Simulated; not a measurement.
Computed with an electronic-structure code, DFT PBE, scalar-relativistic, plane waves, PAW. Settings: cutoff 420 eV, Γ-centred meshes spaced at most about 0.3 Å⁻¹, and about 0.25 Å⁻¹ or finer for metals (2π included), Gaussian smearing. No spin polarisation in the final relaxations.

Temperature and zero-point effects are left out.

Two forms of CdHg₅Se₆ were relaxed alike.

A.

Space group P-4m2 (No. 115). a = 4.422 Å, b = 4.422 Å, c = 18.724 Å, α = 90.00°, β = 90.00°, γ = 90.00°
```json
{"atom": "Cd", "site": "1d", "symmetry": "-4m2", "x": "0.0000", "y": "0.0000", "z": "0.5000"}
{"atom": "Hg", "site": "2e", "symmetry": "2mm.", "x": "0.0000", "y": "0.0000", "z": "0.8326"}
{"atom": "Hg", "site": "1b", "symmetry": "-4m2", "x": "0.5000", "y": "0.5000", "z": "0.0000"}
{"atom": "Hg", "site": "2f", "symmetry": "2mm.", "x": "0.5000", "y": "0.5000", "z": "0.3346"}
{"atom": "Se", "site": "2g", "symmetry": "2mm.", "x": "0.5000", "y": "0.0000", "z": "0.0837"}
{"atom": "Se", "site": "2g", "symmetry": "2mm.", "x": "0.0000", "y": "0.5000", "z": "0.2510"}
{"atom": "Se", "site": "2g", "symmetry": "2mm.", "x": "0.5000", "y": "0.0000", "z": "0.4184"}
```

B.

Space group P3m1 (No. 156). a = 4.419 Å, b = 4.419 Å, c = 21.673 Å, α = 90.00°, β = 90.00°, γ = 120.00°
```csv
atom,site,symmetry,x,y,z
Cd,1b,3m.,0.3333,0.6667,0.4995
Hg,1c,3m.,0.6667,0.3333,0.9999
Hg,1c,3m.,0.6667,0.3333,0.3345
Hg,1c,3m.,0.6667,0.3333,0.6656
Hg,1b,3m.,0.3333,0.6667,0.1671
Hg,1b,3m.,0.3333,0.6667,0.8326
Se,1c,3m.,0.6667,0.3333,0.1253
Se,1c,3m.,0.6667,0.3333,0.4599
Se,1c,3m.,0.6667,0.3333,0.7909
Se,1b,3m.,0.3333,0.6667,0.2925
Se,1b,3m.,0.3333,0.6667,0.6240
Se,1b,3m.,0.3333,0.6667,0.9581
```

Question: Which is lower in energy, and by how much?

Answer: They are level within the accuracy (4 meV/atom apart, with A the lower in these runs). A has Cd and Hg ordered on zinc blende sites, space group P-4m2 (No. 115), 30.5 Å³/atom and no gap on its mesh; B has Cd and Hg ordered on wurtzite sites, space group P3m1 (No. 156), 30.5 Å³/atom and no gap. Counting Se atoms around Cd and Hg (those within 1.25 times the shortest such distance or 1.15 times the sum of covalent radii), A and B both have Cd 4, Hg 4. Both come from invented guesses.

Spin–orbit coupling, which can matter for Hg, is left out. Cells relaxed within their symmetry can be saddle points.

Timing: of two of the runs behind this (PBE cell relaxation; inputs of 12 atoms), the shorter took 7.1 min of wall time and the longer 7.3 min, on one thread of Intel Xeon Gold 6455B (Sapphire Rapids). Launch command: `dft run input.yaml --threads 1 --pin off --max-ram 2560MiB --backend cpu --events-out ev --progress --plain --runs-dir out`. The hosts were shared, so the times are rough. The program was a development build.
